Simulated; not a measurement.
Input

```yaml
crystal:
  lattice:
    - [14.0, 0.0, 0.0]
    - [0.0, 14.4, 0.0]
    - [0.0, 0.0, 14.8]
  atoms:
    - { symbol: Mn, position: [0.5, 0.5, 0.5], spin: 3.0 }
  symmetry: { detect: false, time_reversal: true }
hamiltonian:
  xc: r2scan
  pseudopotentials:
    kind: paw
    paw:
      Mn: "pseudopotentials/Mn.paw"
basis:
  ecutwfc: 500
  fft_grid_basis: typed
kpoints:
  mp_grid: { grid: [1, 1, 1], shift: [0, 0, 0] }
magnetization:
  spin_polarized: true
scf:
  occupations: { method: fermi_dirac, width: 0.01 }
```

Terminal output

```
Engine: dft, aarch64-unknown-linux-gnu
Pseudopotentials: kind: paw
Pseudopotential: Mn, paw, valence charge 15, recommended cutoff 500 eV (meta_gga) 
Functional definition: r2SCAN
  parameter k0 = 0.174
  parameter k1 = 0.065
  parameter a1 = 4.9479
  exchange = r2scan_x(k0 = k0, k1 = k1, a1 = a1)
  correlation = r2scan_c
Crystal: 1 atoms, lattice volume = 2983.680 Å³
Basis set: ecut = 500 eV, 75747 PW (Γ), exchange–correlation on 432×432×432 points (64 copies of the dense FFT grid, shifted against one another)
Bands: 13, of which v1, the nominal top of the filled ones, is band 8 counted from 1 (7 counted from 0)
Symmetry: 1 space group operations
k-points: 1
Non-local potential: Mn, projectors of the file, l = 0: 3, l = 1: 2, l = 2: 3, l = 3: 1
PAW form: soft (Blöchl's): semilocal exchange-correlation on the pseudo side does not see the compensation charge
PAW frozen core: Mn, regenerated for the run's functional (the file was generated under x = pbe(κ = 0.804, μ = 0.2195149727645171), c = pbe(β = 0.06672455060314922))
PAW one-centre angular grid: Mn, 590 points (default); XC on 160 Gauss nodes
Initial density: superposition of atomic densities (neutral atoms: chi_scale 0, normalization atom)
Starting moments: Σ|m| = 3 μB on 1 of 1 site
Initial wavefunctions: pseudopotential atomic-orbital guess
Functional: x = r2scan, c = r2scan; τ floored in thin density (d = 2e-4 eV/Å³)
SCF iter   1: F=—  HF=-3897.467993 eV  |F-HF|=—  |Δ(HF+E_count)|=         —  Δρ=1.49e-2 (↑1.49e-2 ↓9.54e-3)  dr2=8.29e-1  dr2_τ=5.31e-2  dr2_m=4.06e0  M=5.000 μB ∫|m|=5.001 μB  β_m=0.45  ethr=3.10e-3  ⟨swp⟩=7.0  Hψ=198  notcnv=0
Mixer restart at iter 1: flushing history
spin=Collinear: Resta preconditioning applied to the charge; magnetization (m = ρ↑ − ρ↓) channel mixes plain (no charge-response kernel on spin).
SCF iter   2: F=—  HF=-3898.834652 eV  |F-HF|=—  |Δ(HF+E_count)|=    1.37e0  Δρ=8.72e-3 (↑6.81e-3 ↓8.72e-3)  dr2=9.86e-2  dr2_τ=3.07e-2  dr2_m=1.65e0  M=5.000 μB ∫|m|=5.060 μB  β_m=1.00  ethr=3.10e-3  ⟨swp⟩=3.5  Hψ=70  notcnv=0  κ⁻¹=1.0e0(r=1)
SCF iter   3: F=—  HF=-3900.266269 eV  |F-HF|=—  |Δ(HF+E_count)|=         —  Δρ=5.19e-4 (↑5.19e-4 ↓1.99e-4)  dr2=4.38e-3  dr2_τ=1.13e-3  dr2_m=2.73e-3  M=5.000 μB ∫|m|=5.146 μB  β_m=1.00  ethr=6.58e-4  ⟨swp⟩=3.0  Hψ=66  notcnv=0  κ⁻¹=1.0e0(r=1)
SCF iter   4: F=—  HF=-3900.506014 eV  |F-HF|=—  |Δ(HF+E_count)|=   2.40e-1  Δρ=3.31e-4 (↑3.31e-4 ↓1.38e-4)  dr2=3.88e-3  dr2_τ=5.00e-5  dr2_m=3.49e-4  M=5.000 μB ∫|m|=5.168 μB  β_m=1.00  ethr=2.92e-5  ⟨swp⟩=5.0  Hψ=83  notcnv=0  κ⁻¹=1.5e-3(r=2)
SCF iter   5: F=—  HF=-3900.638296 eV  |F-HF|=—  |Δ(HF+E_count)|=   1.32e-1  Δρ=2.43e-4 (↑2.43e-4 ↓1.52e-4)  dr2=2.88e-3  dr2_τ=4.96e-5  dr2_m=9.02e-5  M=5.000 μB ∫|m|=5.178 μB  β_m=1.00  ethr=2.59e-5  ⟨swp⟩=3.5  Hψ=66  notcnv=0  κ⁻¹=4.4e-5(r=3)
SCF iter   6: F=—  HF=-3900.771899 eV  |F-HF|=—  |Δ(HF+E_count)|=   1.34e-1  Δρ=7.99e-5 (↑3.78e-5 ↓7.99e-5)  dr2=2.23e-4  dr2_τ=1.10e-5  dr2_m=4.28e-5  M=5.000 μB ∫|m|=5.188 μB  β_m=1.00  ethr=1.92e-5  ⟨swp⟩=4.5  Hψ=94  notcnv=0  κ⁻¹=1.5e-5(r=4)
SCF iter   7: F=—  HF=-3900.768392 eV  |F-HF|=—  |Δ(HF+E_count)|=   3.51e-3  Δρ=3.99e-5 (↑3.17e-5 ↓3.99e-5)  dr2=6.24e-5  dr2_τ=4.95e-6  dr2_m=5.00e-6  M=5.000 μB ∫|m|=5.186 μB  β_m=1.00  ethr=1.49e-6  ⟨swp⟩=4.0  Hψ=68  notcnv=0  κ⁻¹=2.0e-6(r=5)
SCF iter   8: F=—  HF=-3900.769569 eV  |F-HF|=—  |Δ(HF+E_count)|=   1.18e-3  Δρ=3.41e-5 (↑3.41e-5 ↓5.86e-6)  dr2=1.69e-5  dr2_τ=4.61e-7  dr2_m=6.97e-6  M=5.000 μB ∫|m|=5.187 μB  β_m=1.00  ethr=4.16e-7  ⟨swp⟩=3.5  Hψ=61  notcnv=0  κ⁻¹=7.2e-7(r=6)
SCF iter   9: F=—  HF=-3900.771779 eV  |F-HF|=—  |Δ(HF+E_count)|=   2.21e-3  Δρ=1.20e-5 (↑4.10e-6 ↓1.20e-5)  dr2=4.32e-6  dr2_τ=2.55e-7  dr2_m=1.01e-6  M=5.000 μB ∫|m|=5.185 μB  β_m=1.00  ethr=1.13e-7  ⟨swp⟩=4.0  Hψ=89  notcnv=0  κ⁻¹=3.7e-7(r=7)
SCF iter  10: F=—  HF=-3900.771824 eV  |F-HF|=—  |Δ(HF+E_count)|=   4.55e-5  Δρ=3.08e-6 (↑3.08e-6 ↓1.24e-6)  dr2=3.73e-7  dr2_τ=6.06e-9  dr2_m=4.87e-8  M=5.000 μB ∫|m|=5.185 μB  β_m=1.00  ethr=2.88e-8  ⟨swp⟩=3.0  Hψ=56  notcnv=0  κ⁻¹=1.1e-8(r=8)
SCF iter  11: F=—  HF=-3900.771838 eV  |F-HF|=—  |Δ(HF+E_count)|=   1.41e-5  Δρ=5.10e-7 (↑3.15e-7 ↓5.10e-7)  dr2=9.93e-9  dr2_τ=1.38e-9  dr2_m=1.67e-9  M=5.000 μB ∫|m|=5.185 μB  β_m=1.00  ethr=2.49e-9  ⟨swp⟩=4.0  Hψ=79  notcnv=0  κ⁻¹=2.3e-6(r=8)
SCF iter  12: F=—  HF=-3900.771838 eV  |F-HF|=—  |Δ(HF+E_count)|=   5.46e-7  Δρ=5.62e-7 (↑5.62e-7 ↓1.73e-7)  dr2=5.75e-9  dr2_τ=1.37e-10  dr2_m=3.41e-9  M=5.000 μB ∫|m|=5.185 μB  β_m=1.00  ethr=6.62e-11  ⟨swp⟩=1.0  Hψ=105  notcnv=0  κ⁻¹=3.4e-7(r=8)
SCF iter  13: F=—  HF=-3900.771839 eV  |F-HF|=—  |Δ(HF+E_count)|=   8.79e-7  Δρ=4.20e-7 (↑4.20e-7 ↓1.84e-7)  dr2=1.78e-9  dr2_τ=1.03e-10  dr2_m=2.34e-9  M=5.000 μB ∫|m|=5.185 μB  β_m=1.00  ethr=3.83e-11  ⟨swp⟩=4.0  Hψ=66  notcnv=0  κ⁻¹=6.0e-8(r=8)
SCF iter  14: F=-3900.771839 eV  HF=-3900.771839 eV  |F-HF|=2.65e-8  |Δ(HF+E_count)|=   1.91e-7  Δρ=7.77e-8 (↑7.77e-8 ↓2.85e-8)  dr2=1.10e-10  dr2_τ=3.45e-12  dr2_m=5.46e-11  M=5.000 μB ∫|m|=5.185 μB  ethr=1.19e-11  ⟨swp⟩=4.0  Hψ=69  notcnv=0
SCF 1 converged in 14 iterations: F = -3900.771839 eV  dr2 = 1.10e-10
iteration 14: the least curvature of the free energy that was read at this close is 0.312 (0.377 in the run's own bands): not negative
this state was not tested for a lower state beside it, because the mixer in use, unlike msr1, does not test its closes by its own steps (another_mixer; see scf.mixing.algorithm and scf.lower_state_search)
SCF converged after 14 iterations
Magnetization: 5.0000 μB (10.0000 up, 5.0000 down)
Absolute magnetization: 5.1847 μB (∫|ρ↑−ρ↓|, with the PAW one-centre terms)
Spin contamination: 0.0307 ħ² per cell (⟨S²⟩ above its minimum at these occupations)
Per-site moments (μB) at R_I (Å): [(5.000070826935287, 5.775)]
Free energy (F): -3900.771839 eV
Harris-Foulkes:  -3900.771839 eV  (|F-HF|=2.65e-8)
Internal energy: -3900.771839 eV  (E = F + TS)
E sigma→0 (E₀):  -3900.771839 eV
Fermi energy:    -3.549838 eV
--- Per-component energies (eV) ---
  E_band       = -558.135478
  E_kinetic    = 288.626869
  E_local      = -4776.361227  (includes V_loc(G=0)·N_el)
  E_nonlocal   = 256.292011
  E_hartree    = 2068.651716
  E_xc         = -101.894474
  E_vxc        = -151.324660  (∫ρ·V_xc dr)
  E_paw        = -1316.783883  (= ΣΔE_a)
  E_vpaw       = -324.281641  (= ΣTr[D̂ρ^β])
  E_aug_tail   = -0.000004  (compensation charges beyond the density's cutoff)
  E_vtau       = 11.609295  (kinetic-family band-sum trace: ∫τ·v_τ [+ j·A + Jᵃ·Aᵃ] dr)
  E_ewald      = -319.019804
  E_core_change = -0.283043  (= ΣΔE_core)
  E_smearing   = -0.000000  (= −TS)
  E_closure    = -0.000000  (closes the sum)
  Σ components = -3900.771839   (vs F -3900.771839, Δ=0.00e0)
--- Band table (eV) ---
  k-point 0 ↑: bands = ["-90.8637", "-58.3128", "-58.3128", "-58.3128", "-8.5992", "-8.5992", "-8.5992", "-8.5992", "-8.5992", "-5.6455", "-1.1601", "-1.1597", "-1.1593"]
  k-point 0 ↓: bands = ["-84.2213", "-51.6769", "-51.6768", "-51.6768", "-4.4400", "-2.6437", "-2.6436", "-2.6436", "-2.6436", "-2.6436", "-1.0587", "-1.0580", "-1.0570"]
```

Command:

```sh
dft run input.yaml --threads 4 --pin off --max-ram 8192MiB --backend cpu --events-out ev --progress --plain --runs-dir out
```

On 4 threads of Arm Neoverse V1 (shared host) this took about 740 s of wall time and 2900 s of CPU time, with 5.7 GiB at the peak.
